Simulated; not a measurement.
**Eigenvalues along a path: Te (triangular monolayer)**

```
CELL_PARAMETERS angstrom
3.17170 0.00000 0.00000
-1.58585 2.74678 0.00000
0.00000 0.00000 16.00000
ATOMIC_POSITIONS crystal
Te 0.00000 0.00000 0.50000
```

The layer was relaxed from a prototype, whose stability wasn't tested.

Computed with an electronic-structure code; functional PBE, scalar-relativistic. Settings: a Γ-centred 15×15×1 k mesh, Fermi–Dirac smearing of 0.05 eV, no spin polarisation. Methods: LAPW: all electrons, basis error target 1 meV/atom.

Spin–orbit coupling is left out, which matters for the heavy atoms.

Path points, in fractions of the reciprocal vectors: Γ (0.000, 0.000, 0.000), M (0.500, 0.000, 0.000), K (0.333, 0.333, 0.000). Levels in eV from the Fermi level; bands 10 to 14, counted from the lowest band of the run. The gap is zero.

```
# k(1/Å) point b10 b11 b12 b13 b14
0.000 Γ -12.98 -3.10 3.97 4.63 4.63
0.163 - -12.89 -3.01 3.83 4.07 4.39
0.327 - -12.60 -2.73 2.10 3.82 4.37
0.490 - -12.13 -2.28 0.13 3.15 4.87
0.654 - -11.50 -1.78 -1.69 2.54 5.56
0.817 - -10.74 -3.50 -1.02 2.06 6.45
0.980 - -10.00 -4.82 -0.42 1.75 5.57
1.144 M -9.65 -5.38 -0.15 1.65 5.16
1.238 - -9.63 -5.34 -0.13 1.32 5.19
1.332 - -9.56 -5.23 -0.07 0.54 5.28
1.427 - -9.46 -5.06 -0.41 0.03 5.44
1.521 - -9.33 -4.81 -1.38 0.14 5.65
1.615 - -9.19 -4.49 -2.28 0.27 5.93
1.710 - -9.07 -4.11 -3.06 0.37 6.28
1.804 K -9.02 -3.66 -3.66 0.41 6.68
1.993 - -9.31 -4.07 -2.57 0.19 6.27
2.181 - -10.10 -3.42 -1.27 -0.46 6.67
2.370 - -11.03 -2.09 -1.27 0.22 6.09
2.559 - -11.85 -2.02 -0.33 1.79 5.16
2.747 - -12.47 -2.61 1.68 3.26 4.50
2.936 - -12.85 -2.98 3.63 4.10 4.29
3.125 Γ -12.98 -3.10 3.97 4.63 4.63
```

Cost: the run behind this took 7.9 s of wall time on 2 threads of Arm Neoverse V2, with a peak memory of 0.34 GiB. Launch command: `dft run input.yaml --threads 2 --pin off --max-ram 4096MiB --backend cpu --events-out ev --progress --plain --runs-dir out`. The host was shared, and the program was a development build.
